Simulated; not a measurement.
An ordered 4-atom cell of AlGaP₂ on the zincblende lattice (P-4m2), relaxed with r2SCAN: 5 runs, each a calculation of independent-particle optics. The symmetry is P-4m2 (No. 115, tetragonal); a = 3.868 Å, c = 5.459 Å in the conventional setting, 20.42 Å³ an atom. Al has 4 P at 2.37 Å; P has 2 Al at 2.37 Å and 2 Ga at 2.37 Å; Ga has 4 P at 2.37 Å. Simulation only: spin-unpolarised, and no claim that this is the phase found in nature.

```yaml
crystal:
  lattice:
    - [3.86789, 0.00000, 0.00000]
    - [0.00000, 3.86789, 0.00000]
    - [0.00000, 0.00000, 5.45868]
  atoms:
    - { symbol: Al, position: [0.00000, 0.00000, 0.00000] }
    - { symbol: P, position: [0.00000, 0.50000, 0.24981] }
    - { symbol: Ga, position: [0.50000, 0.50000, 0.50000] }
    - { symbol: P, position: [0.50000, 0.00000, 0.75019] }
```

On meshes this coarse, single peaks can be features of the mesh. No local fields, no excitons; the zone sum runs over the cells of the mesh, and ε∞ includes the bands left out of the spectrum. Up to four peaks are listed, those above 15 % of the tallest and inside the complete range; the four can differ from row to row. Rows marked drawn have settings drawn at random (some not listed).

```csv
functional,k mesh,broadening (eV),scissors (eV),range (eV),settings,direct gap on the mesh before scissors (eV),ε∞ xx,ε∞ yy,ε∞ zz,complete up to (eV),tallest peaks of mean ε₂ (eV)
PBE,6×6×4,0.1,0.00,0–13,chosen,1.69,9.79,9.79,9.81,13.0,4.30 5.60
r2SCAN,6×6×4,0.1,0.00,0–13,chosen,1.98,8.59,8.59,8.60,13.0,4.70 5.10 6.00
PBE,6×6×4,0.1,0.67 (to HSE06),0–13,chosen,1.69,8.67,8.67,8.69,13.0,4.95 6.25
PBEsol,4×4×4,0.25,2.50,2–15,drawn,1.54,6.97,6.97,6.97,15.0,6.80
PBE,6×6×4,0.03,1.00,0–6,drawn,1.69,8.23,8.23,8.24,6.0,5.20
```

The fundamental gap is indirect (1.63 eV with PBE on 6×6×4); the table holds the direct one. The two differ by only 0.06 eV.

Spin-orbit coupling is left out.

Run times: 5 timed runs behind this (inputs of 4 atoms) took 10 to 31 s of wall time each (median 17 s), on 4 threads of Arm Neoverse V2. Launch command: `dft run input.yaml --threads 4 --pin off --max-ram 3686MiB --backend cpu --events-out ev --progress --plain --runs-dir out`. The hosts were shared, and the program was a development build.
